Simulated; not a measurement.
Level of theory: DFT PBE, scalar-relativistic, plane waves, PAW. All cells share a 420 eV cutoff and Γ-centred k meshes spaced at most about 0.3 Å⁻¹ (about 0.25 or finer for metals, 2π included). No spin polarisation.

These are static total energies at zero pressure.

Question: Order these relaxed structures of BIr3Pd by energy, lowest first, with the energy over the lowest of them.
1.

```xyz
5
Lattice="4.9332 0.0000 0.0000 -2.4666 4.2723 0.0000 0.0000 0.0000 4.0970" Properties=species:S:1:pos:R:3 pbc="T T T"
B     0.0000    0.0000    2.0485
Pd    0.0000    0.0000    0.0000
Ir    2.4666    0.0000    2.0485
Ir   -1.2333    2.1361    2.0485
Ir    1.2333    2.1361    2.0485
```

2.

```xyz
5
Lattice="4.1044 0.0000 0.0000 0.0000 4.1044 0.0000 0.0000 0.0000 4.1044" Properties=species:S:1:pos:R:3 pbc="T T T"
B     2.0522    2.0522    2.0522
Pd    0.0000    0.0000    0.0000
Ir    0.0000    2.0522    2.0522
Ir    2.0522    2.0522    0.0000
Ir    2.0522    0.0000    2.0522
```

Answer: 2 (0 meV/atom), 1 (751 meV/atom). Forms: cell 2 antiperovskite type, Pm-3m; cell 1 P6/mmm. Counting Ir or Pd atoms around B (for each partner element, those within 1.25 times its shortest distance or 1.15 times the sum of covalent radii, where it is the nearest in units of that sum or under 1.3; a plus sign parts groups by distance over the sum of covalent radii): cell 2 has B 6; cell 1 has B 2+6. Both come from invented guesses. The lowest form computed isn't among them: it has space group P4/mmm (No. 123), 13.5 Å³/atom and lies 102 meV/atom below the best shown. Even the lowest of the cells shown lies +0.25 eV/atom against the elements.

These runs have no spin–orbit coupling, which can matter for Ir. Cells relaxed within their symmetry can be saddle points. Some types were kept out of the candidates beforehand, so the set may lack a known form.
